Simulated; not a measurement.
Theory: DFT PBE, scalar-relativistic, plane waves, PAW. Settings: cutoff 420 eV, Γ-centred meshes spaced at most about 0.3 Å⁻¹, and about 0.25 Å⁻¹ or finer for metals (2π included), Gaussian smearing. Spin is collinear in cells that carry moments; the others ran without spin or lost their moments.

Each guess is relaxed in cell and atoms at zero pressure, on a coarse mesh first where it starts far from rest and then on a converged one. The steps can't lower the symmetry of the start, but it can rise. Energies are static (0 K, no zero-point motion).

Two unrelaxed guesses for Ti2Cl:

A. (collinear spin from parallel moments)

Space group P6/mmm (No. 191). a = 4.111 Å, b = 4.111 Å, c = 4.276 Å, α = 90.00°, β = 90.00°, γ = 120.00°
```json
{"atom": "Ti", "site": "2d", "symmetry": "-6m2", "x": "0.3333", "y": "0.6667", "z": "0.5000"}
{"atom": "Cl", "site": "1a", "symmetry": "6/mmm", "x": "0.0000", "y": "0.0000", "z": "0.0000"}
```

B. (collinear spin from parallel moments)

Space group C2/m (No. 12). a = 6.205 Å, b = 3.807 Å, c = 4.373 Å, α = 90.00°, β = 90.04°, γ = 90.00°
```csv
atom,site,symmetry,x,y,z
Ti,4i,m,0.6893,0.0000,0.2883
Cl,2a,2/m,0.0000,0.0000,0.0000
```

Problem. Which guess leads to the lower structure, and by how much?

Solution. B ends lower, by 1.01 eV/atom. A: P6/mmm at 20.9 Å³/atom → P6/mmm at 18.2 Å³/atom; B: C2/m at 17.2 Å³/atom → C2/m at 17.7 Å³/atom. Counting Cl atoms around Ti (those within 1.25 times the shortest such distance or 1.15 times the sum of covalent radii, 1.27 where that leaves under three; a plus sign parts nearer from farther groups), the end of A has Ti 6 and the end of B has Ti 2+1. End of A. Conventional cell: a = 4.693 Å, c = 2.870 Å. Ti has 5 Ti at 2.71–2.87 Å and 6 Cl at 3.07 Å; Cl has 2 Cl at 2.87 Å and 12 Ti at 3.07 Å. End of B. Conventional cell: a = 5.722 Å, b = 3.005 Å, c = 6.244 Å, β = 99.4°. Ti has 2 Cl at 2.58 Å, 3 Ti at 2.65–2.76 Å, 2 Ti at 3.00 Å, 4 Ti at 3.23 Å and 1 Cl at 3.26 Å; Cl is surrounded by 4 Ti at 2.58 Å, 2 Cl at 3.00 Å, 4 Cl at 3.23 Å and 2 Ti at 3.26 Å.

Ends held by symmetry can be saddle points. Neither end is the lowest form computed: that has space group R-3m (No. 166) and lies 297 meV/atom below the better end. In C2/m an odd number of electrons in the primitive cell allows no gap without spin; a larger cell or a magnetic state could open one. The magnetic state reached may not be the lowest. Some structure types and database cells were kept out of the candidates from the start, so a known form may be missing.
